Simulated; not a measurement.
**K4TeBr2: a bulk modulus from differences**

It was reached by relaxing an invented guess, and it needn't be the stable form of this composition.

Method: DFT PBE, scalar-relativistic, plane waves, PAW. Cutoff 420 eV, Γ-centred 6×6×6 mesh (7-atom cell), Gaussian smearing of 0.02 eV, no spin polarisation.

```
K Te Br
1.0
     3.14155   -8.58124    0.00000
     3.14155    8.58124    0.00000
     0.00000    0.00000    5.92107
K Te Br
4 1 2
Direct
  0.87652 0.12348 0.50000
  0.12348 0.87652 0.50000
  0.60696 0.39304 0.00000
  0.39304 0.60696 0.00000
  0.00000 0.00000 0.00000
  0.67586 0.32414 0.50000
  0.32414 0.67586 0.50000
```

The cell was set to several volumes, with shape and atoms relaxed at each where symmetry leaves them free. Pressure is positive in compression, and energies count from the lowest row.

| row | V (Å³/atom) | P (GPa) | ΔE (meV/atom) | gap on mesh (eV) |
| --- | --- | --- | --- | --- |
| 1 | 40.134 | 1.59 | 25.4 | 2.24 |
| 2 | 41.502 | ? | ? | ? |
| 3 | 42.870 | 0.72 | 5.7 | 2.20 |
| 4 | 44.238 | 0.33 | 1.3 | 2.14 |
| 5 | 45.606 | -0.01 | 0.0 | 2.08 |
| 6 | 46.975 | -0.31 | 1.4 | 2.01 |
| 7 | 48.343 | -0.55 | 5.1 | 1.97 |
| 8 | 50.167 | -0.74 | 12.5 | 1.95 |

Task: Find B = −V·ΔP/ΔV from rows 4 and 6 and from rows 1 and 3, and from the two its slope B′ and its value B0 at zero pressure.

Result: Rows 4 and 6 give −(44.238 + 46.975)/2 × (-0.31 − (0.33))/(46.975 − 44.238) = 10.7 GPa at a mean pressure of 0.01 GPa. Rows 1 and 3 give −(40.134 + 42.870)/2 × (0.72 − (1.59))/(42.870 − 40.134) = 13.2 GPa at a mean pressure of 1.16 GPa. So B′ = (13.2 − 10.7)/(1.16 − (0.01)) = 2.17 and B0 = 10.7 − 2.17 × (0.01) = 10.7 GPa. A third-order Birch–Murnaghan fit to all the energies gives B0 = 10.1 GPa and B′ = 4.1.

Task: Estimate the pressure and energy of row 2.

Result: From row 5, V0 = 45.606 × (1 + (-0.01)/10.7) = 45.563 Å³/atom. Murnaghan's form P = (B0/B′)·[(V0/V)^B′ − 1] gives (10.7/2.17) × [(45.563/41.502)^2.17 − 1] = 1.11 GPa; the computed pressure is 1.16 GPa, so the estimate is off by -0.05 GPa. The work of compression from row 3, with the mean of the two pressures, gives ΔE = 5.7 + (1.11 + 0.72)/2 × (42.870 − 41.502)/160.2 × 1000 = 13.5 meV/atom (1 eV/Å³ = 160.2 GPa); the computed value is 13.7 meV/atom.

Task: Fit the gap against pressure through the other rows and estimate it at the computed pressure of row 2.

Result: Over the 7 rows the mean pressure is 0.1471 GPa and the mean gap is 2.084 eV. The sums of products of deviations are S_xx = 3.95 and S_xy = 0.5346, so the slope is 0.5346/3.95 = 0.1353 (r = 0.97, rms misfit 0.03 eV). At 1.16 GPa the line gives 2.084 + (0.1353) × (1.16 − 0.1471) = 2.22 eV. The computed value is 2.24 eV, so the line is off by -0.02 eV, no more than the largest miss among the fitted rows (0.04 eV). The rows follow a line poorly: the gap bends, or the lowest transition changes along the series.

These runs have no spin–orbit coupling, which can matter for Te. Kohn–Sham gaps at this level usually fall short of measured ones. The missing spin–orbit coupling can work the other way here. All volumes keep the k mesh of the relaxed cell. A later test with randomly moved atoms came back to the same energy, though modes that don't fit the test's cell weren't probed.

Wall times with 7 atoms in the input, where recorded: PBE cell relaxation (2 runs), 62 s to 2.4 min each; PBE fixed-volume relaxation (7 runs), 1.8 to 3.5 min each. They ran on one thread of Intel Xeon Platinum 8488C (Sapphire Rapids). Launch command: `dft run input.yaml --threads 1 --pin off --max-ram 2560MiB --backend cpu --events-out ev --progress --plain --runs-dir out`. Each time covers all that its run computed. The hosts were shared with other jobs. The program was a development build.
